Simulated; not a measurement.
The cell was built from the fluorite type and relaxed in the same program, and has space group Fm-3m; it needn't be a known or the stable phase.

WN$_{2}$: DFT, PBE, PAW with the program's default frozen-core files, scalar-relativistic.

Command: `dft run input.yaml --threads 1 --pin off --max-ram 3072MiB --backend cpu --events-out ev --progress --plain --runs-dir out` The run took about 25 s on 1 thread of a shared machine.

```yaml
crystal:
  lattice:
    - [0.0, 2.464757207, 2.464757207]
    - [2.464757207, 0.0, 2.464757207]
    - [2.464757207, 2.464757207, 0.0]
  atoms:
    - { symbol: W, position: [0.0, 0.0, 0.0] }
    - { symbol: "N", position: [0.25, 0.25, 0.25] }
    - { symbol: "N", position: [0.75, 0.75, 0.75] }
kpoints:
  mp_grid: { grid: [12, 12, 12] }
  band_path:
    path:
      - [0.0, 0.0, 0.0]
      - [0.5, 0.0, 0.5]
      - [0.625, 0.25, 0.625]
      - [0.375, 0.375, 0.75]
      - [0.0, 0.0, 0.0]
      - [0.5, 0.5, 0.5]
      - [0.5, 0.25, 0.75]
      - [0.5, 0.0, 0.5]
    npoints: 8
scf:
  occupations: { method: fermi_dirac, width: 0.05 }
hamiltonian:
  xc: pbe
  pseudopotentials: { kind: paw }
output:
  forces: true
  stress: true
  eigenvalues: true
  efg: { contact_densities: true }
  populations: true
  bader: true
  dos: { projected: true, de: 0.2, e_range: [-14, 8] }
```

Output:

```
W: output.efg is read without spin–orbit coupling, which moves field gradients at and beside such atoms by some per cent and up to a factor of two; PAW files take it under magnetization.noncollinear and magnetization.spin_orbit
Engine: dft
Pseudopotentials: kind: paw
Pseudopotential: W, paw, valence charge 14, recommended cutoff 420 eV (normal)
Pseudopotential: N, paw, valence charge 5, recommended cutoff 420 eV (normal)
Functional definition: PBE
  parameter kappa = 0.804
  parameter beta = 0.06672455060314922
  exchange = pbe_x(kappa = kappa, mu = beta*pi^2/3)
  correlation = pbe_c(beta = beta)
Crystal: 3 atoms, lattice volume = 29.947 Å³
Basis set: ecut = 420 eV, 561 PW (Γ), exchange–correlation on 48×48×48 points (8 copies of the dense FFT grid, shifted against one another)
Bands: 16, of which v1, the nominal top of the filled ones, is band 12 counted from 1 (11 counted from 0)
Symmetry: 48 space group operations
Space group: Fm-3m (ITA 225), of the structure as read, at distance tolerance 3.1e-5 Å
k-points: 72 of 1728
Non-local potential: W, projectors of the file, l = 0: 3, l = 1: 2, l = 2: 2, l = 3: 1
Non-local potential: N, projectors of the file, l = 0: 2, l = 1: 2, l = 2: 1
PAW form: soft (Blöchl's): semilocal exchange-correlation on the pseudo side does not see the compensation charge
PAW one-centre angular grid: W, 590 points (default); XC on 64 Gauss nodes
PAW one-centre angular grid: N, 110 points (default); XC on 64 Gauss nodes
Initial density: superposition of atomic densities (neutral atoms: chi_scale 0, normalization atom), corrected by the library's trained network
Initial wavefunctions: pseudopotential atomic-orbital guess
Functional: x = pbe(κ = 0.804, μ = 0.2195149727645171), c = pbe(β = 0.06672455060314922)
SCF iter   1: F=—  HF=-11151.735242 eV  |F-HF|=—  |Δ(HF+E_count)|=         —  Δρ=1.41e-2  dr2=6.92e-2  ethr=1.77e-3  ⟨swp⟩=5.9  Hψ=6216  notcnv=0
preconditioner: auto → Kerker (q_TF=auto, 2.629 Å⁻¹)  [metal: Δε(μ)=0.037 eV  Ē_g=9.804 eV  σ=0.050 eV  W_gap=0.18  n_scr=14 (ndim 8)  ℏωp=27.1 eV  f_vac=0.010  D(μ)=2.43/eV (n_scr^D=26)]
SCF iter   2: F=—  HF=-11151.729778 eV  |F-HF|=—  |Δ(HF+E_count)|=   5.46e-3  Δρ=7.12e-3  dr2=1.85e-2  ethr=2.89e-4  ⟨swp⟩=1.6  Hψ=1776  notcnv=0
SCF iter   3: F=—  HF=-11151.728233 eV  |F-HF|=—  |Δ(HF+E_count)|=   1.55e-3  Δρ=8.37e-4  dr2=1.37e-4  ethr=7.73e-5  ⟨swp⟩=2.0  Hψ=1523  notcnv=0
SCF iter   4: F=—  HF=-11151.728221 eV  |F-HF|=—  |Δ(HF+E_count)|=   1.17e-5  Δρ=3.41e-4  dr2=4.56e-5  ethr=5.70e-7  ⟨swp⟩=2.0  Hψ=1704  notcnv=0
SCF iter   5: F=—  HF=-11151.728210 eV  |F-HF|=—  |Δ(HF+E_count)|=   1.10e-5  Δρ=8.88e-5  dr2=3.03e-6  ethr=1.90e-7  ⟨swp⟩=2.3  Hψ=1470  notcnv=0
SCF iter   6: F=—  HF=-11151.728211 eV  |F-HF|=—  |Δ(HF+E_count)|=   1.04e-6  Δρ=1.71e-5  dr2=1.05e-7  ethr=1.26e-8  ⟨swp⟩=2.3  Hψ=1627  notcnv=0
SCF iter   7: F=-11151.728211 eV  HF=-11151.728211 eV  |F-HF|=2.12e-9  |Δ(HF+E_count)|=   1.13e-7  Δρ=2.75e-6  dr2=2.32e-9  ethr=4.17e-10  ⟨swp⟩=5.1  Hψ=4203  notcnv=0
SCF 1 converged in 7 iterations: F = -11151.728211 eV  dr2 = 2.32e-9
  greatest PAW one-centre occupation: 1.000 electrons in one spin orbital (limit 2), on the W atom at site 0 (counted from 0), in its partial waves of l = 0
NSCF: frozen V_eff on 57 k-points
SCF converged after 7 iterations
Free energy (F): -11151.728211 eV
Harris-Foulkes:  -11151.728211 eV  (|F-HF|=2.12e-9)
Internal energy: -11151.706952 eV  (E = F + TS)
E sigma→0 (E₀):  -11151.717581 eV
Entropy (-TS):   -0.021259 eV (-7.086 meV/atom)
Fermi energy:    16.589291 eV
--- Per-component energies (eV) ---
  E_band       = -100.949091
  E_kinetic    = 708.216356
  E_local      = -1040.033687  (includes V_loc(G=0)·N_el)
  E_nonlocal   = 90.577489
  E_hartree    = 345.848521
  E_xc         = -386.133919
  E_vxc        = -390.279263  (∫ρ·V_xc dr)
  E_paw        = -8815.321243  (= ΣΔE_a)
  E_vpaw       = -161.127771  (= ΣTr[D̂ρ^β])
  E_aug_tail   = 0.000157  (compensation charges beyond the density's cutoff)
  E_ewald      = -2054.860625
  E_smearing   = -0.021259  (= −TS)
  E_closure    = 0.000000  (closes the sum)
  Σ components = -11151.728211   (vs F -11151.728211, Δ=0.00e0)
--- Forces (eV/Å), atoms counted from 1 ---
  atom   1  W     -0.00000000    -0.00000000     0.00000000
  atom   2  N     -0.00000000    -0.00000000     0.00000000
  atom   3  N      0.00000000    -0.00000000     0.00000000
  max |Σ_I F_I| component: 8.33e-17 eV/Å
--- Stress (GPa, compression-positive) ---
       -0.000185       0.000000      -0.000000
        0.000000      -0.000185      -0.000000
       -0.000000      -0.000000      -0.000185
  P = ⅓ Tr σ = -0.0002 GPa (-0.002 kbar)
--- PAW observables at the nuclei: V_zz in 10²¹ V/m², potentials from the cell's mean, atoms counted from 1 ---
  atom   1  W  V_zz =    -0.000000   η = 0.0000   by run symmetry: forbidden
            electrostatic potential = -14810.627071 V   contact ρ = 8822062.717743 e/Å³
  atom   2  N  V_zz =    -0.000000   η = 0.0000   by run symmetry: forbidden
            electrostatic potential = -525.904414 V   contact ρ = 1416.987731 e/Å³
  atom   3  N  V_zz =    +0.000000   η = 0.0000   by run symmetry: forbidden
            electrostatic potential = -525.904414 V   contact ρ = 1416.987731 e/Å³
--- Band table (eV; the first three rows and the last of 72) ---
  k-point 0: bands = ["-59.0474", "-23.1298", "-23.1298", "-23.1298", "-1.2153", "4.9236", "9.0262", "9.0262", "9.0262", "15.8290", "15.8290", "16.3135", "16.3135", "16.3135", "24.0744", "24.4930"]
  k-point 1: bands = ["-59.0469", "-23.1439", "-23.1318", "-23.1318", "-1.0963", "4.6209", "9.1077", "9.1077", "9.4660", "15.2090", "15.2090", "16.0701", "16.9278", "16.9278", "23.7520", "24.2698"]
  k-point 2: bands = ["-59.0455", "-23.1823", "-23.1374", "-23.1374", "-0.7582", "3.9884", "9.3315", "9.3315", "10.4799", "14.5300", "14.5300", "15.4425", "17.5374", "17.5374", "22.3660", "23.8185"]
  k-point 71: bands = ["-59.0376", "-23.2702", "-23.2702", "-23.2041", "2.0442", "2.0442", "9.3125", "9.3311", "12.7746", "12.7746", "13.6952", "17.0975", "17.0981", "18.3249", "20.9424", "20.9424"]
--- Löwdin populations: 3 sites ---
  site symbol       q [e]
     0      W     12.4894
     1      N      5.7045
     2      N      5.7045
  spilling = 0.004231 (of n_electrons = 24.000000)
--- Bader charges: 3 sites ---
  site symbol  charge [e]  shift [e]
     0      W      2.5300     0.0022
     1      N     -1.2650     0.0011
     2      N     -1.2650     0.0011
  estimated error of the sums over rays = 9.7e-4 e
```

populations.tsv:

```
# site	symbol	l	j	q
# orbitals = lowdin
# n_electrons = 24.000000
# spilling = 0.004231
0	W	0_5S	-	1.969619
0	W	0_6S	-	0.528372
0	W	1_5P	-	5.984000
0	W	2_5D	-	4.007451
1	N	0_2S	-	1.615600
1	N	1_2P	-	4.088902
2	N	0_2S	-	1.615600
2	N	1_2P	-	4.088902
```

bader_charges.tsv:

```
# site	symbol	x_ang	y_ang	z_ang	partial_charge_e	electrons	volume_ang3	relative_density_drop	shared_charge_e	partial_wave_shift_e
# quadrature_error_electrons = 9.7e-4
0	W	0.0000	0.0000	0.0000	2.52996	71.47004	9.82	-	2.52996	0.00222
1	N	1.2324	1.2324	1.2324	-1.26497	8.26497	10.06	-	-1.26497	0.00111
2	N	3.6971	3.6971	3.6971	-1.26499	8.26499	10.06	-	-1.26499	0.00111
```
